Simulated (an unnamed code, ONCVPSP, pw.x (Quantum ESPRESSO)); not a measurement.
# From atom to crystal: ONCV potential for molybdenum (Mo)

```
Element                 : Mo
Generator               : ONCVPSP 4.0.1.1 (patched build)
Type                    : optimised norm-conserving Vanderbilt (ONCV)
Functional              : PBEsol
Relativity              : scalar-relativistic
Frozen core             : [Ar] 3d10
Valence charge          : 14
Reference configuration : 4s2 4p6 4d5 5s1
Partial waves           : 4s+5s: rc 1.90 bohr, ncon 4, nbas 9, qcut 7.1 1/bohr, 2 projectors; 4p: rc 2.00 bohr, ncon 3, nbas 6, qcut 6.9 1/bohr, 3 projectors, debl 2.6 Ha; 4d: rc 1.75 bohr, ncon 3, nbas 6, qcut 6.1 1/bohr, 2 projectors, debl 1.8 Ha
Local potential         : polynomial inside 1.70 bohr (lpopt 3, dvloc0 4 Ha)
Core correction         : none
```

Atomic tests: cutoffs needed: 16 Ha and 25 Ha (the cutoffs (Ha) at which the residual kinetic energy of the hardest occupied pseudo-wave falls to 1 and 0.1 mHa per electron); ghost test: no bound ghost flagged; GHOST(+) flags only above 600 eV; largest excitation error: -2.7 meV (all-electron minus pseudo) for 4s2 4p6 4d4 5s0, out of 4 test configurations.

Crystal test: bcc Mo in pw.x 7.5, no spin, 15³ k-points, Fermi–Dirac smearing 0.01 Ry, cutoffs 60/240 Ry. The reference is all-electron LAPW (unnamed code) with the same functional, mesh and smearing; V0 and B0 come from Birch–Murnaghan fits to the pressures at five volumes. Errors are pseudo minus all-electron; Δ is the rms difference of the E(V) curves that follow from these fits, minima aligned, over ±6 % about the mean V0. Mesh and smearing are coarse, so the numbers serve the comparison and aren't converged zero-temperature values; the lattice is a test structure that the element need not adopt.

All-electron: a0 = 3.131 Å (V0 = 15.34 Å³/atom), B0 = 279.7 GPa.

**Question.** How far does the potential miss the all-electron equation of state?

**Answer.** mean pressure error (GPa): +1.77; a0 (Å): 3.137; a0 error (%): +0.20; B0 error (%): +0.8; Δ (meV/atom): 5.8.

```json
{"V (Å³/atom)": "14.561", "P all-electron (GPa)": "16.26", "P pseudo (GPa)": "18.56"}
{"V (Å³/atom)": "14.944", "P all-electron (GPa)": "7.74", "P pseudo (GPa)": "9.75"}
{"V (Å³/atom)": "15.327", "P all-electron (GPa)": "0.24", "P pseudo (GPa)": "1.97"}
{"V (Å³/atom)": "15.710", "P all-electron (GPa)": "-6.34", "P pseudo (GPa)": "-4.83"}
{"V (Å³/atom)": "16.093", "P all-electron (GPa)": "-12.13", "P pseudo (GPa)": "-10.81"}
```

**Question.** At the middle volume, how do free energy and pressure move when the wave cutoff is lowered (ecutrho kept at four times it)?

**Answer.**

```tsv
cutoff (Ry)	shift of F (meV/atom)	shift of P (GPa)
27	+1020.5	-56.80
36	+44.5	-4.41
48	+4.8	-0.14
```

The run at the middle volume (120 k-points, 8 iterations) took about 8.5 s on one core of a shared host (Intel(R) Xeon(R) 6975P-C, 192 threads, 378 GiB, load 80).
